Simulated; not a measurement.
## Structure search for TaMn₂N₃

The calculation used DFT PBE, scalar-relativistic, plane waves, PAW. All cells share a 420 eV cutoff and Γ-centred k meshes spaced at most about 0.3 Å⁻¹ (about 0.25 or finer for metals, 2π included). Spin is collinear in cells that carry moments; the others ran without spin or lost their moments.

The zero of energy is the elements' standard structures at the same level (N₂ as a molecule); no fitted shifts are applied.

These are static total energies at zero pressure. Only the structures computed here compete, so a lower one can exist. These runs have no spin–orbit coupling, which can matter for Ta. The magnetic state reached may not be the lowest.

Invented guesses were relaxed alike, and ends that match in structure, energy and magnetic state were merged. ΔE counts from the first row. Coordination counts N atoms around Mn and Ta (those within 1.25 times the shortest such distance or 1.15 times the sum of covalent radii, 1.27 where that leaves under three; a plus sign parts nearer from farther groups; the shortest distance is added where it exceeds 1.18 times the sum of covalent radii). The ends were matched against large subsets of the Crystallography Open Database and the Materials Project, so a missing match doesn't prove that a structure is unreported.

```
#  reached from  type and space group  atoms  Å³/atom           coordination  ΔE (meV/atom)  gap on mesh (eV)                                                   moments  in databases
1   random cell      P6/mmm (No. 191)      6      9.2             Ta 6, Mn 6              0              0.00                                                      none      no match
2   random cell      P6/mmm (No. 191)      6     13.0  Ta 6 from 2.9 Å, Mn 3            493              0.00                                                      none      no match
3   random cell      P4/mmm (No. 123)      6     11.3           Ta 4, Mn 1+1            514              0.00  parallel, 2.1 μB, with smaller opposite ones on N and Ta      no match
```

The lowest: Space group P6/mmm (No. 191), hexagonal, a = 4.804 Å, c = 2.764 Å. Ta is surrounded by 6 N at 2.40 Å, 2 Ta at 2.76 Å and 12 Mn at 3.10 Å; around Mn lie 6 N at 1.96 Å, 5 Mn at 2.76–2.77 Å and 6 Ta at 3.10 Å; around N lie 4 Mn at 1.96 Å, 2 Ta at 2.40 Å and 4 N at 2.40 Å. Its energy over the elements is +0.17 eV/atom. It can't be a ground state, since the elements alone are lower. An observed structure of this formula, if there is one, may be missing.

```cif
data_structure
_symmetry_space_group_name_H-M 'P 1'
_symmetry_Int_Tables_number 1
_cell_length_a 4.8037
_cell_length_b 4.8037
_cell_length_c 2.7639
_cell_angle_alpha 90.000
_cell_angle_beta 90.000
_cell_angle_gamma 120.000
_cell_volume 55.23
loop_
_atom_site_label
_atom_site_type_symbol
_atom_site_fract_x
_atom_site_fract_y
_atom_site_fract_z
_atom_site_occupancy
Ta1 Ta 0.00000 0.00000 0.00000 1
Mn1 Mn 0.33333 0.66667 0.50000 1
Mn2 Mn 0.66667 0.33333 0.50000 1
N1 N 0.50000 0.00000 0.00000 1
N2 N 0.00000 0.50000 0.00000 1
N3 N 0.50000 0.50000 0.00000 1
```

The second: Space group P6/mmm (No. 191), hexagonal, a = 5.783 Å, c = 2.693 Å. Around Ta lie 2 Ta at 2.69 Å, 6 N at 2.89 Å and 6 Mn at 3.34 Å; Mn is surrounded by 3 N at 1.67 Å, 2 Mn at 2.69 Å, 6 N at 3.17 Å, 3 Mn at 3.34 Å and 3 Ta at 3.34 Å; N has 2 Mn at 1.67 Å, 2 N at 2.69 Å, 2 Ta at 2.89 Å and 4 N at 2.89 Å. Counting N atoms around Mn and Ta, the first has Ta 6, Mn 6 and the second has Ta 6 from 2.9 Å, Mn 3. Cells relaxed within their symmetry can be saddle points. Some candidate types were left out of the draw beforehand, so a known form may be missing.
